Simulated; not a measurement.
**HfC, relaxation**

Launch command:

```bash
dft run input.yaml --threads 2 --pin off --max-ram 2560MiB --backend cpu --events-out ev --progress --plain --runs-dir out
```

The input file (plane waves):

```yaml
crystal:
  lattice:
    - [-2.17195349, -0.06179842, 2.16788895]
    - [2.14003938, -4.48270563, 2.25957069]
    - [2.19853937, 4.41760877, 2.07087798]
  atoms:
    - { symbol: Hf, position: [0.003602, 0.010174, 0.022084] }
    - { symbol: Hf, position: [0.980159, 0.479378, 0.479338] }
    - { symbol: Hf, position: [0.548453, 0.000601, 0.493938] }
    - { symbol: Hf, position: [0.503732, 0.506008, 0.991485] }
    - { symbol: C, position: [0.00271, 0.252166, 0.756759] }
    - { symbol: C, position: [0.997648, 0.754299, 0.269324] }
    - { symbol: C, position: [0.4678, 0.239253, 0.23028] }
    - { symbol: C, position: [0.476778, 0.74528, 0.744243] }
kpoints:
  mp_grid: { grid: [6, 4, 4], shift: [0.0, 0.5, 0.0] }
magnetization:
  spin_polarized: false
scf:
  occupations: { method: fermi_dirac }
  lower_state_search: "off"
hamiltonian:
  pseudopotentials: { kind: paw }
  xc: pbe
basis:
  ecutwfc: 420
  fft_grid_basis: typed
relax:
  max_steps: 80
  cell: { p_target: 0.0 }
output:
  forces: true
  stress: true
  eigenvalues: true
  populations: true
  elf: true
  write_potential: true
  volumetric_format: npy
  dos:
    e_range: [-12, 8]
    de: 0.05
    projected: { site_lists: { C: [C], Hf: [Hf] } }
  bader: false
checkpoint:
  read: saved_state
```

Origin of the cell: a known structure type with other elements, at an estimated volume, so it need not be a known compound.

The smearing width isn't typed, so it takes its default of 0.1 eV.

The saved state is a converged single point of the same cell.

Steps («new basis» is an SCF on plane waves selected anew at the same cell):

```json
{"step": "1", "ΔF (meV/atom)": "0.0", "max force component (eV/Å)": "5.598", "P (GPa)": "67.18", "volume (Å³)": "83.67", "SCF iterations": "6", "step was": "accepted"}
{"step": "2", "ΔF (meV/atom)": "-462.9", "max force component (eV/Å)": "1.480", "P (GPa)": "18.41", "volume (Å³)": "94.26", "SCF iterations": "10", "step was": "accepted"}
{"step": "3", "ΔF (meV/atom)": "-535.9", "max force component (eV/Å)": "0.197", "P (GPa)": "-4.29", "volume (Å³)": "102.22", "SCF iterations": "8", "step was": "accepted"}
{"step": "4", "ΔF (meV/atom)": "-541.5", "max force component (eV/Å)": "0.016", "P (GPa)": "0.27", "volume (Å³)": "100.24", "SCF iterations": "7", "step was": "accepted"}
{"step": "5", "ΔF (meV/atom)": "-541.5", "max force component (eV/Å)": "0.001", "P (GPa)": "0.01", "volume (Å³)": "100.34", "SCF iterations": "5", "step was": "accepted"}
{"step": "6", "ΔF (meV/atom)": "-550.6", "max force component (eV/Å)": "0.001", "P (GPa)": "0.70", "volume (Å³)": "100.34", "SCF iterations": "9", "step was": "new basis"}
{"step": "7", "ΔF (meV/atom)": "-550.7", "max force component (eV/Å)": "0.001", "P (GPa)": "0.02", "volume (Å³)": "100.63", "SCF iterations": "5", "step was": "accepted"}
{"step": "8", "ΔF (meV/atom)": "-550.7", "max force component (eV/Å)": "0.001", "P (GPa)": "0.02", "volume (Å³)": "100.63", "SCF iterations": "5", "step was": "new basis"}
```

Step 1, with forces in eV/Å:

```xyz
8
Lattice="-2.172 -0.062 2.168 2.140 -4.483 2.260 2.199 4.418 2.071" Properties=species:S:1:pos:R:3:forces:R:3 pbc="T T T" step=1
Hf    0.063    0.052    0.077   -3.233   -1.562   -5.598
Hf   -0.049   -0.092    4.201    2.867    0.038    3.644
Hf   -0.104    2.145    2.213    3.924    2.635   -1.593
Hf    2.169    2.081    4.289    0.306    0.295   -0.486
C     2.198    2.213    2.143   -0.558   -0.382    0.186
C     0.040   -2.253    4.425   -2.642   -1.015   -0.414
C     0.002   -0.084    2.032   -0.119    0.238    3.612
C     2.196   -0.083    4.259   -0.544   -0.247    0.650
```

Step 2, with forces in eV/Å:

```xyz
8
Lattice="-2.263 -0.040 2.259 2.248 -4.625 2.323 2.285 4.583 2.202" Properties=species:S:1:pos:R:3:forces:R:3 pbc="T T T" step=2
Hf   -0.002    0.004    0.021    0.137    0.055   -0.801
Hf    0.003   -0.068    4.474   -0.083    0.077    0.187
Hf   -0.059    2.305    2.292    1.295   -0.480   -1.232
Hf    2.262    2.192    4.474    0.438    0.993    0.168
C     2.294    2.283    2.242   -0.317   -0.135    0.000
C     0.040   -2.329    4.573   -1.074   -0.490   -0.244
C     0.001   -0.044    2.163   -0.059    0.140    1.480
C     2.280   -0.042    4.470   -0.337   -0.160    0.444
```

Step 3, with forces in eV/Å:

```xyz
8
Lattice="-2.341 0.012 2.338 2.330 -4.683 2.301 2.327 4.705 2.350" Properties=species:S:1:pos:R:3:forces:R:3 pbc="T T T" step=3
Hf   -0.001   -0.002   -0.004    0.010    0.028   -0.101
Hf   -0.012    0.022    4.648   -0.036    0.007    0.001
Hf   -0.023    2.364    2.341    0.169   -0.051   -0.121
Hf    2.317    2.360    4.654    0.062    0.119    0.018
C     2.330    2.359    2.330   -0.034   -0.025   -0.011
C    -0.002   -2.319    4.644   -0.150   -0.048   -0.039
C    -0.010    0.011    2.303    0.006   -0.008    0.197
C     2.319    0.025    4.638   -0.026   -0.022    0.056
```

Step 4, with forces in eV/Å:

```xyz
8
Lattice="-2.326 -0.002 2.325 2.316 -4.645 2.321 2.323 4.647 2.318" Properties=species:S:1:pos:R:3:forces:R:3 pbc="T T T" step=4
Hf   -0.001    0.000   -0.013   -0.009    0.000   -0.002
Hf   -0.007   -0.001    4.633   -0.008   -0.002   -0.014
Hf   -0.003    2.321    2.307    0.001    0.013    0.016
Hf    2.316    2.324    4.628    0.010   -0.006    0.002
C     2.321    2.324    2.306   -0.011   -0.005   -0.007
C    -0.009   -2.324    4.633   -0.005    0.002   -0.006
C    -0.006    0.000    2.309    0.010   -0.005    0.001
C     2.314    0.000    4.628    0.011    0.002    0.011
```

Step 6, with forces in eV/Å:

```xyz
8
Lattice="-2.326 -0.002 2.326 2.317 -4.647 2.320 2.323 4.650 2.320" Properties=species:S:1:pos:R:3:forces:R:3 pbc="T T T" step=6
Hf   -0.002    0.000   -0.013   -0.001   -0.001    0.000
Hf   -0.008    0.000    4.633    0.000    0.000    0.000
Hf   -0.003    2.324    2.310   -0.001    0.000    0.000
Hf    2.317    2.326    4.630    0.000    0.000    0.001
C     2.320    2.326    2.307    0.001    0.000    0.000
C    -0.010   -2.324    4.633    0.000    0.000   -0.001
C    -0.005    0.000    2.310    0.001    0.001    0.000
C     2.315    0.002    4.630    0.000    0.000    0.000
```

Step 8, with forces in eV/Å:

```xyz
8
Lattice="-2.329 0.000 2.329 2.320 -4.649 2.320 2.325 4.654 2.325" Properties=species:S:1:pos:R:3:forces:R:3 pbc="T T T" step=8
Hf   -0.002    0.000   -0.013    0.000    0.000    0.000
Hf   -0.008    0.003    4.639    0.000    0.000    0.000
Hf   -0.004    2.327    2.314    0.000    0.001    0.000
Hf    2.319    2.329    4.637    0.000    0.000   -0.001
C     2.322    2.328    2.311    0.000   -0.001    0.000
C    -0.010   -2.323    4.637    0.000    0.000    0.001
C    -0.005    0.001    2.313    0.000   -0.001    0.000
C     2.318    0.004    4.635    0.000    0.000    0.000
```

```yaml
Free_energy_lowered_by: 550.7 meV/atom
Volume_change: 20.27 %
Final_pressure: 0.02 GPa
Relaxation_steps_listed: 8
Formation_energy_elements_under_the_same_functional_gases_as_molecules_uncorrected: -0.917 eV/atom
Gap_on_the_mesh: none (metal)
```

Caveats: no moments, though an odd count or open d shells may carry them; no spin-orbit coupling, though heavy elements are present; the given cell is far from equilibrium, with atoms too close or a volume far off; the k mesh is coarse if the cell is a metal.

Time: 3.4 min on 2 threads of Arm Neoverse V2, on a shared host, peak memory 0.55 GiB, from a saved density.
